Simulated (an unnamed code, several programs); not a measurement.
An ordered 4-atom cell of BiB2P on the zincblende lattice (R3m), relaxed with r2SCAN in the unnamed code (plane waves, PAW): the symmetry is R3m (No. 160, trigonal); conventional cell a = 3.545 Å, c = 17.534 Å, 15.90 Å³ an atom. P is surrounded by 4 B at 1.92–2.13 Å; Bi is surrounded by 4 B at 2.25–2.39 Å and 6 Bi at 3.54 Å; B is surrounded by 3 P at 2.13 Å and 1 Bi at 2.39 Å; B is surrounded by 1 P at 1.92 Å and 3 Bi at 2.25 Å. The cell was then scaled with its shape and fractional coordinates held, which makes it stiffer than a relaxed compression. The structure was generated, not taken from experiment, and needn't be the ground state; spin polarisation is off.

| V (Å³/atom) | E (meV/atom) |
| --- | --- |
| 14.945 | 22.96 |
| 15.422 | 5.43 |
| 15.899 | 0.00 |
| 16.853 | 18.67 |

(1) Pass a cubic E = c₀ + c₁u + c₂u² + c₃u³, with u = V − 15.780 Å³, through these points.

(2) Where is the minimum, and what bulk modulus follows?

(3) Predict the energy and the pressure at the withheld volume, 16.376 Å³.

Results:

(1) c₀ = 0.31, c₁ = -5.437, c₂ = 23.799, c₃ = -2.5991 (meV and Å³).

(2) dE/du = 0 at u = +0.116, so V₀ = 15.90 Å³. B = V₀ d²E/dV² = 15.90 × (2c₂ + 6c₃u) = 15.90 × 45.781 = 728 meV/Å³, and 1 meV/Å³ is 0.16022 GPa: 117 GPa. A third-order Birch-Murnaghan fit to all five points gives 15.90 Å³ and 116 GPa.

(3) With u = +0.596: E ≈ 4.97 meV and P = −dE/dV ≈ -3.23 GPa. The run gives 4.92 meV and, from its stress, -3.21 GPa.

Run times: 5 of the runs behind this (r2SCAN single point; inputs of 4 atoms) needed 8.4 to 9.4 s of wall time each (median 9 s), on 2 threads of Arm Neoverse V2. Launch command: `dft run input.yaml --threads 2 --pin off --max-ram 2764MiB --backend cpu --events-out ev --progress --plain --runs-dir out`. The hosts were shared, so the times are rough. The unnamed code was a development build.
